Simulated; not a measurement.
Crystal: TePd.

```
Pd Te
1.0
     0.00000    3.31060    3.31060
     3.31060    0.00000    3.31060
     3.31060    3.31060    0.00000
Pd Te
1 1
Direct
  0.00000 0.00000 0.00000
  0.25000 0.25000 0.25000
```

Measurements of this composition are mostly on another form, of space group No. 194.

| Property | Result |
| --- | --- |
| Program | unnamed code |
| Task | relaxation of cell and atoms |
| Functional | PBEsol |
| Dispersion | D4 |
| Potentials or basis | built-in PAW |
| Cutoff | 420 eV (not typed: the program's choice for these potentials) |
| k mesh | 7 × 7 × 7 |
| Occupations | fermi-dirac, width 0.05 eV |
| Spin | no spin polarisation |

At the start: volume 36.28 Å³/atom.

How do energy, volume and symmetry change on relaxing?

It ends after 6 steps and the volume is 26.34 Å³/atom (-27.4 %); space group F-43m (No. 216, to 0.05 Å).

Step by step:
```
step  energy change (eV)  largest force (eV/Å)  volume (Å³)
   1              0.0000                0.0000        72.57
   2             -0.7201                0.0000        62.46
   3             -1.1103                0.0000        53.34
   4             -1.1127                0.0000        52.42
   5             -1.1131                0.0000        52.67
   6             -1.1101                0.0000        52.67
```

Final structure:
```xyz
2
Lattice="0.0000 2.9752 2.9752 2.9752 0.0000 2.9752 2.9752 2.9752 0.0000" Properties=species:S:1:pos:R:3 pbc="T T T"
Pd    0.0000    0.0000    0.0000
Te    1.4876    1.4876    1.4876
```

Caveat: the volume moved by over 15 %; the plane-wave basis is chosen anew once the cell has moved, so the energies of steps on either side of that aren't comparable; pairwise dispersion overbinds metals, which lowers pressure and volume; the PAW data sets come from PBE, with cores solved anew for the run's functional, which leaves a small shift of forces and pressure.

Cost: the PBEsol+D4 cell relaxation behind this (2 atoms in its input) needed 13 s on 2 threads of Arm Neoverse V1, with a peak memory of 0.36 GiB. Command: `dft run input.yaml --threads 2 --pin off --max-ram 5632MiB --backend cpu --events-out ev --progress --plain --runs-dir out`. The host was shared, and the program was a development build.
